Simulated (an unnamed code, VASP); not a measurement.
# HC16 (C(111) slab, H on the bottom face): VASP beside the unnamed code

Aim: how closely do two programs agree when they are given the same cell, functional and k mesh? The cell is taken from a series of runs on this material, whose earlier steps may have relaxed, scaled, displaced or heated it; both programs get it as it stands.

Calculated with the unnamed code; plane waves, with VASP 6.6.1 beside it; PBEsol.

## (1) The structure

The cell holds 153 atoms: 144 C and 9 H. Cell: a = 7.567 Å, b = 7.567 Å, c = 28.021 Å, α = 90.0°, β = 90.0°, γ = 120.0°. It derives from C (diamond-structure). As first built, before any earlier steps moved the atoms or strained the cell (in the runner's words): diamond-structure C (a = 3.567 A), (111) slab of 16 atomic planes, 3 x 3 surface cells, H on the broken bonds of the bottom face; displaced by a Gaussian of 0.02 A. Vacuum lies along c.

## (2) VASP: single point, PBEsol

A single point takes one fixed geometry, so differences don't come from the geometry; what else differs is listed under the comparison.

Lines of VASP's logs that name or quote its potential files are left out.

The input, INCAR:

```
SYSTEM = HC16
PREC = Accurate
ENCUT = 520
EDIFF = 1E-06
NELM = 120
ISMEAR = 0
SIGMA = 0.05
LREAL = Auto
ALGO = Normal
GGA = PS
NBANDS = 399
LORBIT = 11
LWAVE = .FALSE.
LCHARG = .FALSE.
ISIF = 2
LASPH = .TRUE.
GGA_COMPAT = .FALSE.
```

The input, POSCAR:

```
HC16
1.0
    7.5667500000      0.0000000000      0.0000000000
   -3.7833700000      6.5530000000      0.0000000000
    0.0000000000      0.0000000000     28.0207100000
C H
144 9
Direct
    0.4463600000      0.8941100000      0.2711600000
    0.3301300000      0.9998400000      0.2535400000
    0.2244100000      0.7809300000      0.3447000000
    0.4443200000      0.8906400000      0.3262600000
    0.3325600000      0.0011300000      0.4189000000
    0.2272300000      0.7823700000      0.4005300000
    0.4477600000      0.8907200000      0.4925200000
    0.3286800000      0.9987700000      0.4747500000
    0.2260600000      0.7832000000      0.5654800000
    0.4460800000      0.8918900000      0.5476000000
    0.3335300000      0.9986700000      0.6393400000
    0.2275600000      0.7804900000      0.6205900000
    0.4409100000      0.8866700000      0.7123100000
    0.3337300000      0.9991500000      0.6939600000
    0.2236500000      0.7795900000      0.7857800000
    0.4470600000      0.8907200000      0.7670100000
    0.4448500000      0.5553000000      0.2716300000
    0.3297500000      0.6636800000      0.2533600000
    0.2207500000      0.4488500000      0.3444500000
    0.4458400000      0.5578900000      0.3254500000
    0.3359500000      0.6659400000      0.4177200000
    0.2190300000      0.4458700000      0.4022000000
    0.4425300000      0.5580800000      0.4923000000
    0.3324800000      0.6665600000      0.4735400000
    0.2185800000      0.4462500000      0.5655000000
    0.4377600000      0.5534400000      0.5471800000
    0.3279500000      0.6678100000      0.6385600000
    0.2237100000      0.4399700000      0.6200700000
    0.4454200000      0.5549700000      0.7123200000
    0.3317900000      0.6579700000      0.6935800000
[... 117 atom lines left out ...]
    0.3350400000      0.3313000000      0.2155500000
    0.6674400000      0.6620300000      0.2139200000
    0.0015100000      0.0009600000      0.2155700000
    0.6666100000      0.3345000000      0.2136200000
    0.9924400000      0.6670300000      0.2135500000
    0.9991500000      0.3326200000      0.2145200000
```

The input, KPOINTS:

```
Automatic mesh
0
Gamma
1 1 1
0 0 0
```

Potentials, in the order of the species: C and H (PBE family, release 64).

On the command line:

```bash
> export OMP_NUM_THREADS=3
> mpirun -np 1 vasp_gam
```

Numbers of over 12 decimals in the logs are rounded to 6 here.

The log of the run:

```text
[banner, memory and clock lines left out]
running    1 mpi-ranks, on    1 nodes
[...]
Offloading initialized ...    1 GPUs detected
[...]
|                                                                             |
|               ----> ADVICE to this user running VASP <----                  |
|                                                                             |
|     You enforced a specific xc type in the INCAR file but a different       |
|     [... a line on the potential file left out ...]
|     I HOPE YOU KNOW WHAT YOU ARE DOING!                                     |
|                                                                             |

 LDA part: xc-table for (Slater+PW92), standard interpolation
 POSCAR, INCAR and KPOINTS ok, starting setup
[...]
entering main loop
       N       E                     dE             d eps       ncg     rms          rms(c)
DAV:   1     0.491090958501E+04    0.49109E+04   -0.33575E+05   814   0.144E+03
DAV:   2    -0.910782598781E+03   -0.58217E+04   -0.55147E+04  1061   0.352E+02
DAV:   3    -0.140819030572E+04   -0.49741E+03   -0.48921E+03  1012   0.102E+02
DAV:   4    -0.142600698306E+04   -0.17817E+02   -0.17729E+02  1092   0.202E+01
[...]
DAV:  42    -0.136968479088E+04   -0.28952E-05   -0.82432E-07   636   0.318E-04    0.244E-03
DAV:  43    -0.136968479238E+04   -0.14954E-05   -0.14213E-07   652   0.233E-04    0.162E-03
DAV:  44    -0.136968479303E+04   -0.65524E-06   -0.10480E-07   660   0.169E-04
   1 F= -.13696848E+04 E0= -.13696009E+04  d E =-.167718E+00
```

Hardware: 1 × NVIDIA H100 80GB HBM3 (shared with other runs) with 1 MPI rank × 3 threads of AMD EPYC 7R13 (Zen 3), shared host.

OUTCAR, selected parts (step 2):

```text
  FREE ENERGIE OF THE ION-ELECTRON SYSTEM (eV)
  ---------------------------------------------------
  free  energy   TOTEN  =     -1369.6847930337 eV

  energy  without entropy=    -1369.5170753399  energy(sigma->0) =    -1369.60093419
```

## (3) the unnamed code: single point, PBEsol

The unnamed code runs on its default PAW (the set named soft_2) files.

The same cell, functional, mesh and smearing now go to the unnamed code, which takes its cutoff from its data sets.

The input, input.yaml:

```yaml
crystal:
  lattice:
    - [7.56675, 0.0, 0.0]
    - [-3.78337, 6.553, 0.0]
    - [0.0, 0.0, 28.02071]
  atoms:
    - { symbol: C, position: [0.44636, 0.89411, 0.27116] }
    - { symbol: C, position: [0.33013, 0.99984, 0.25354] }
    - { symbol: C, position: [0.22441, 0.78093, 0.3447] }
    - { symbol: C, position: [0.44432, 0.89064, 0.32626] }
    - { symbol: C, position: [0.33256, 0.00113, 0.4189] }
    - { symbol: C, position: [0.22723, 0.78237, 0.40053] }
    - { symbol: C, position: [0.44776, 0.89072, 0.49252] }
    - { symbol: C, position: [0.32868, 0.99877, 0.47475] }
    - { symbol: C, position: [0.22606, 0.7832, 0.56548] }
    - { symbol: C, position: [0.44608, 0.89189, 0.5476] }
    - { symbol: C, position: [0.33353, 0.99867, 0.63934] }
    - { symbol: C, position: [0.22756, 0.78049, 0.62059] }
    - { symbol: C, position: [0.44091, 0.88667, 0.71231] }
    - { symbol: C, position: [0.33373, 0.99915, 0.69396] }
    - { symbol: C, position: [0.22365, 0.77959, 0.78578] }
    - { symbol: C, position: [0.44706, 0.89072, 0.76701] }
    - { symbol: C, position: [0.44485, 0.5553, 0.27163] }
    - { symbol: C, position: [0.32975, 0.66368, 0.25336] }
    - { symbol: C, position: [0.22075, 0.44885, 0.34445] }
    - { symbol: C, position: [0.44584, 0.55789, 0.32545] }
    - { symbol: C, position: [0.33595, 0.66594, 0.41772] }
    - { symbol: C, position: [0.21903, 0.44587, 0.4022] }
    - { symbol: C, position: [0.44253, 0.55808, 0.4923] }
    - { symbol: C, position: [0.33248, 0.66656, 0.47354] }
    - { symbol: C, position: [0.21858, 0.44625, 0.5655] }
    - { symbol: C, position: [0.43776, 0.55344, 0.54718] }
    - { symbol: C, position: [0.32795, 0.66781, 0.63856] }
    - { symbol: C, position: [0.22371, 0.43997, 0.62007] }
    - { symbol: C, position: [0.44542, 0.55497, 0.71232] }
    - { symbol: C, position: [0.33179, 0.65797, 0.69358] }
[... 117 atom lines left out ...]
    - { symbol: H, position: [0.33504, 0.3313, 0.21555] }
    - { symbol: H, position: [0.66744, 0.66203, 0.21392] }
    - { symbol: H, position: [0.00151, 0.00096, 0.21557] }
    - { symbol: H, position: [0.66661, 0.3345, 0.21362] }
    - { symbol: H, position: [0.99244, 0.66703, 0.21355] }
    - { symbol: H, position: [0.99915, 0.33262, 0.21452] }
kpoints:
  mp_grid: { grid: [1, 1, 1] }
hamiltonian:
  xc: pbesol
scf:
  occupations: { method: gaussian, width: 0.05 }
output:
  forces: true
  populations: true
  dos:
    method: { smearing: { sigma: 0.1 } }
    de: 0.1
    projected:
      site_lists:
        C: [C]
        H: [H]
        hydrogen: [144, 145, 146, 147, 148, 149, 150, 151, 152]
  eigenvalues: true
  write_density: true
  write_potential: true
  volumetric_format: npy
```

On the command line:

```bash
> dft run input.yaml --threads 8 --pin off --max-ram 15872MiB --backend cpu --events-out ev --progress --plain --runs-dir out
```

The log of the run:

```text
Engine: dft, x86_64-unknown-linux-gnu
Pseudopotentials: kind: paw
Pseudopotential: C, paw, valence charge 4, recommended cutoff 420 eV (normal), C.paw
Pseudopotential: H, paw, valence charge 1, recommended cutoff 420 eV (normal), H.paw
Functional definition: PBEsol
  exchange = pbesol_x
  correlation = pbesol_c
Crystal: 153 atoms, lattice volume = 1389.404 Å³
Basis set: ecut = 420 eV, 27225 PW (Γ), exchange–correlation on 108×108×384 points (8 copies of the dense FFT grid, shifted against one another)
Bands: 446, of which v1, the nominal top of the filled ones, is band 293 counted from 1 (292 counted from 0)
Symmetry: 1 space group operations
Space group: P1 (ITA 1), of the structure as read, at distance tolerance 1.1e-4 Å
k-points: 1
Non-local potential: C, projectors of the file, l = 0: 2, l = 1: 2, l = 2: 1
Non-local potential: H, projectors of the file, l = 0: 2, l = 1: 1
PAW form: soft (Blöchl's): semilocal exchange-correlation on the pseudo side does not see the compensation charge
PAW frozen core: C, regenerated for the run's functional, and the local potential with it (the file was generated under x = pbe(κ = 0.804, μ = 0.219515), c = pbe(β = 0.066725))
PAW one-centre angular grid: C, 110 points (default); XC on 64 Gauss nodes
PAW one-centre angular grid: H, 110 points (default); XC on 64 Gauss nodes
Initial density: superposition of atomic densities (neutral atoms: chi_scale 0, normalization atom), corrected by the library's trained network
Initial wavefunctions: pseudopotential atomic-orbital guess
Functional: x = pbesol(κ = 0.804, μ = 0.123457), c = pbesol(β = 0.046)
SCF iter   1: F=—  HF=-35618.234272 eV  |F-HF|=—  |Δ(HF+E_count)|=         —  Δρ=2.98e-2  dr2=2.69e2  ethr=1.77e-3  ⟨swp⟩=8.0  Hψ=2278  notcnv=0  defer=126
preconditioner: auto → LDOS  [metal: Δε(μ)=0.015 eV  Ē_g=16.090 eV  σ=0.050 eV  W_gap=0.16  n_scr=302 (ndim 8)  ℏωp=24.1 eV  f_vac=0.348  D(μ)=75.48/eV (n_scr^D=734)  β→1.0]
SCF iter   2: F=—  HF=-35616.039780 eV  |F-HF|=—  |Δ(HF+E_count)|=    2.19e0  Δρ=2.73e-2  dr2=1.96e1  ethr=1.77e-3  ⟨swp⟩=3.0  Hψ=518  notcnv=0  defer=144
SCF iter   3: F=—  HF=-35615.307528 eV  |F-HF|=—  |Δ(HF+E_count)|=   7.32e-1  Δρ=1.54e-2  dr2=7.30e0  ethr=1.77e-3  ⟨swp⟩=2.0  Hψ=390  notcnv=0  defer=144
SCF iter   4: F=—  HF=-35615.200948 eV  |F-HF|=—  |Δ(HF+E_count)|=   1.07e-1  Δρ=7.46e-3  dr2=2.73e0  ethr=1.25e-3  ⟨swp⟩=2.0  Hψ=300  notcnv=0  defer=147
SCF iter   5: F=—  HF=-35615.803890 eV  |F-HF|=—  |Δ(HF+E_count)|=   6.03e-1  Δρ=1.97e-2  dr2=1.49e2  ethr=4.67e-4  ⟨swp⟩=2.0  Hψ=521  notcnv=0  defer=142  recentre
SCF iter   6: F=—  HF=-35615.133115 eV  |F-HF|=—  |Δ(HF+E_count)|=   6.71e-1  Δρ=7.44e-3  dr2=2.32e0  ethr=4.67e-4  ⟨swp⟩=2.0  Hψ=326  notcnv=0  defer=142
SCF iter   7: F=—  HF=-35615.150184 eV  |F-HF|=—  |Δ(HF+E_count)|=   1.71e-2  Δρ=7.08e-3  dr2=2.16e0  ethr=3.96e-4  ⟨swp⟩=2.0  Hψ=515  notcnv=0  defer=142
SCF iter   8: F=—  HF=-35615.119312 eV  |F-HF|=—  |Δ(HF+E_count)|=   3.09e-2  Δρ=4.20e-3  dr2=1.24e0  ethr=3.69e-4  ⟨swp⟩=2.0  Hψ=305  notcnv=0  defer=142
SCF iter   9: F=—  HF=-35615.119624 eV  |F-HF|=—  |Δ(HF+E_count)|=   3.12e-4  Δρ=5.18e-3  dr2=1.39e0  ethr=2.12e-4  ⟨swp⟩=2.0  Hψ=306  notcnv=0  defer=142
SCF iter  10: F=—  HF=-35615.121694 eV  |F-HF|=—  |Δ(HF+E_count)|=   2.07e-3  Δρ=4.35e-3  dr2=1.28e0  ethr=2.12e-4  ⟨swp⟩=2.0  Hψ=305  notcnv=0  defer=142
SCF iter  11: F=—  HF=-35615.101497 eV  |F-HF|=—  |Δ(HF+E_count)|=   2.02e-2  Δρ=2.74e-3  dr2=9.30e-1  ethr=2.12e-4  ⟨swp⟩=2.0  Hψ=702  notcnv=0  defer=142
SCF iter  12: F=—  HF=-35615.078945 eV  |F-HF|=—  |Δ(HF+E_count)|=   2.26e-2  Δρ=2.09e-3  dr2=7.06e-1  ethr=1.59e-4  ⟨swp⟩=2.0  Hψ=305  notcnv=0  defer=142
SCF iter  13: F=—  HF=-35615.026669 eV  |F-HF|=—  |Δ(HF+E_count)|=   5.23e-2  Δρ=1.82e-3  dr2=4.64e-1  ethr=1.21e-4  ⟨swp⟩=2.0  Hψ=326  notcnv=0  defer=142
SCF iter  14: F=—  HF=-35614.972572 eV  |F-HF|=—  |Δ(HF+E_count)|=   5.41e-2  Δρ=1.66e-3  dr2=1.44e-1  ethr=7.94e-5  ⟨swp⟩=2.0  Hψ=514  notcnv=0  defer=142
SCF iter  15: F=—  HF=-35614.963166 eV  |F-HF|=—  |Δ(HF+E_count)|=   9.41e-3  Δρ=1.20e-3  dr2=5.27e-2  ethr=2.45e-5  ⟨swp⟩=2.0  Hψ=444  notcnv=0  defer=142
SCF iter  16: F=—  HF=-35614.959270 eV  |F-HF|=—  |Δ(HF+E_count)|=   3.90e-3  Δρ=9.40e-4  dr2=2.66e-2  ethr=9.00e-6  ⟨swp⟩=2.0  Hψ=518  notcnv=0  defer=142
SCF iter  17: F=—  HF=-35614.959295 eV  |F-HF|=—  |Δ(HF+E_count)|=   2.54e-5  Δρ=8.67e-4  dr2=2.74e-2  ethr=4.55e-6  ⟨swp⟩=2.0  Hψ=512  notcnv=0  defer=142
SCF iter  18: F=—  HF=-35614.957055 eV  |F-HF|=—  |Δ(HF+E_count)|=   2.24e-3  Δρ=7.11e-4  dr2=1.29e-2  ethr=4.55e-6  ⟨swp⟩=2.0  Hψ=457  notcnv=0  defer=142
SCF iter  19: F=—  HF=-35614.956339 eV  |F-HF|=—  |Δ(HF+E_count)|=   7.16e-4  Δρ=5.45e-4  dr2=8.04e-3  ethr=2.20e-6  ⟨swp⟩=2.0  Hψ=491  notcnv=0  defer=142
[...]
atom 138  C     -0.55603544     0.52963698     1.05215063
  atom 139  C     -0.37974044     0.53051858    -2.03218271
  atom 140  C     -0.65374860    -1.54830501     1.85443743
  atom 141  C      0.89467937     0.43522218    -0.57561909
  atom 142  C      1.54564968     0.56999783     1.91050180
  atom 143  C      1.06623999     0.28968863    -4.38172919
  atom 144  C      0.19839946     0.19954667     4.67969512
  atom 145  H     -0.19512432    -0.02707194     0.29983321
  atom 146  H      0.04630685    -0.10713797    -0.90721435
  atom 147  H      0.25150444    -0.13286827    -0.88125563
  atom 148  H      0.00936562     0.00712291    -2.37788837
  atom 149  H     -0.11442542     0.14799325     0.73258560
  atom 150  H      0.09581180     0.05685824    -2.43377370
  atom 151  H     -0.10577716    -0.20909369     0.81795697
  atom 152  H      0.26398064    -0.01127411    -0.73779307
  atom 153  H      0.04565496     0.01437251    -0.53661677
  max |Σ_I F_I| component: 4.70e-4 eV/Å
--- Band table (eV) ---
  k-point 0: bands = [... 289 lower, 6.6235, 6.6392, 6.6587, 6.6651, 6.6710, 6.6809, 6.7076, 6.9335, ... 149 higher]
--- Löwdin populations: 153 sites ---
  site symbol       q [e]
     0      C      3.9609
     1      C      4.1338
     2      C      3.9884
     3      C      3.9903
     4      C      3.9866
     5      C      3.9869
     6      C      3.9873
     7      C      3.9855
     8      C      3.9826
     9      C      3.9887
    10      C      3.9804
    11      C      3.9874
    12      C      3.9642
    13      C      3.9907
    14      C      3.9834
    15      C      3.9988
    16      C      3.9622
    17      C      4.1495
    18      C      3.9880
    19      C      3.9886
    20      C      3.9838
    21      C      3.9845
    22      C      3.9895
    23      C      3.9894
[...]
145      H      0.8321
   146      H      0.8298
   147      H      0.8145
   148      H      0.8611
   149      H      0.8152
   150      H      0.8651
   151      H      0.8301
   152      H      0.8354
  spilling = 0.004011 (of n_electrons = 585.000000)
```

The job ended after 45 s (8 threads of Intel Xeon Platinum 8259CL at 2.50GHz (Skylake/Cascade Lake), shared host; peak memory 2.1 GiB).

## (4) Comparison

Known differences besides the potentials themselves: the cutoff is 420 eV in the unnamed code and 520 eV in VASP (PREC = Accurate, projectors in real space); the unnamed code makes its cores anew for this functional, VASP keeps those of its PBE data sets. Total energies have different zeros and are not compared.

Forces on 9 of the 153 atoms, those with the largest forces and the largest differences (eV/Å; atoms numbered as in POSCAR):

```csv
atom,"unnamed code x, y, z","VASP x, y, z"
C16,"-0.436, 0.035, 4.866","-0.433, 0.034, 4.882"
C32,"0.861, -1.381, 4.604","0.868, -1.400, 4.606"
C47,"-0.198, 0.524, -4.193","-0.198, 0.531, -4.144"
C48,"0.169, -0.897, 4.829","0.166, -0.904, 4.839"
C63,"-0.252, 0.771, -4.569","-0.248, 0.789, -4.530"
C96,"-0.107, -0.989, 4.804","-0.114, -0.998, 4.808"
C128,"1.066, 0.176, 4.522","1.084, 0.182, 4.541"
C143,"1.066, 0.290, -4.382","1.079, 0.298, -4.339"
C144,"0.198, 0.200, 4.680","0.200, 0.207, 4.688"
```

The forces differ by 12 meV/Å r.m.s., which is 0.8 % of the r.m.s. force of 1.375 eV/Å (both taken over all components). Where the cell holds vacuum, a pressure given here is an average over it and none of the material.

## (5) Summary of results

```
r.m.s. force difference (single point, PBEsol) : 0.84 % of the r.m.s. force
```

**Reading.** The r.m.s. force difference is 0.84 % of the r.m.s. force (single point, PBEsol), within the 3 % picked in this series as the mark of a large difference. Such differences can come from data sets, numerical settings and the points named under the comparisons, not from the functional's error against experiment.

[Lines on the potential files, build, host, timing and source positions are cut from VASP's logs without a mark.]

[Logs are printed without paths, hosts, clocks, repeated set-up lines and the standing remarks that a program may print on its own settings, such as how far it seeks lower states.]

[Hosts, paths, dates, database ids (printed as entryN), source tags and the programs' standing remarks are cut or masked in the printed files.]

[VASP runs that did not converge can be left out without a line of their own.]
